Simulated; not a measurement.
**YAl3N4: which arrangement of Y and Al?**

Level of theory: DFT PBE, scalar-relativistic, plane waves, PAW. All cells share a 420 eV cutoff and Γ-centred k meshes spaced at most about 0.3 Å⁻¹ (2π included). No spin polarisation.

These are static total energies at zero pressure. Each row is a relaxed arrangement of Y and Al on shared sites of the rock salt type. The column n gives the unlike atoms among the 12 nearest shared sites, averaged over those sites; energies count from the lowest row.

```json
{"row": "1", "space group": "P4/mmm (No. 123)", "source": "invented", "atoms": "8", "n (of 12)": "4.00", "V (Å³/atom)": "10.50", "gap on mesh (eV)": "0.87", "ΔE (meV/atom)": "?"}
{"row": "2", "space group": "Cmmm (No. 65)", "source": "invented", "atoms": "8", "n (of 12)": "5.00", "V (Å³/atom)": "10.15", "gap on mesh (eV)": "1.76", "ΔE (meV/atom)": "0"}
{"row": "3", "space group": "I4/mmm (No. 139)", "source": "invented", "atoms": "8", "n (of 12)": "6.00", "V (Å³/atom)": "10.46", "gap on mesh (eV)": "1.83", "ΔE (meV/atom)": "70"}
```

The cell of row 1:

```
CELL_PARAMETERS angstrom
3.15522 0.00000 0.00000
0.00000 3.15522 0.00000
0.00000 0.00000 8.44106
ATOMIC_POSITIONS crystal
Y 0.00000 0.00000 0.00000
Al 0.50000 0.50000 0.72923
Al 0.00000 0.00000 0.50000
Al 0.50000 0.50000 0.27077
N 0.00000 0.00000 0.72559
N 0.50000 0.50000 0.50000
N 0.00000 0.00000 0.27441
N 0.50000 0.50000 0.00000
```

Problem. Estimate the missing energy, and say where the row ranks.

Solution. 54 meV/atom, above row 2 and below row 3. The count n alone doesn't order these rows. Row 1: Y has 6 N at 2.23–2.32 Å, 4 Y at 3.16 Å and 8 Al at 3.19 Å; around Al on a site of symmetry 4mm lie 1 N at 1.93 Å, 5 N at 2.23–2.29 Å, 4 Al at 2.95 Å, 4 Al at 3.16 Å and 4 Y at 3.19 Å; Al on a site of symmetry 4/mmm is surrounded by 2 N at 1.90 Å and 4 N at 2.23 Å; N on a site of symmetry 4mm has 1 Al at 1.90 Å, 4 Al at 2.23 Å and 1 Y at 2.32 Å; 2 more sites not described.

Kohn–Sham gaps at this level usually fall short of measured ones. The lowest form computed is outside the table: P-4m2, 148 meV/atom below the lowest row. Only small cells were tried; in real samples the shared sites are often disordered. Some types were kept out of the candidates beforehand, so the set may lack a known form.

Time and hardware: 4 of the runs behind this (PBE cell relaxation; inputs of 8 atoms) needed 8.9 to 19 s of wall time each, on one thread of AMD EPYC 9R45 (Zen 5). Launch command: `dft run input.yaml --threads 1 --pin off --max-ram 2560MiB --backend cpu --events-out ev --progress --plain --runs-dir out`. The hosts were shared with other jobs. The program was a development build.
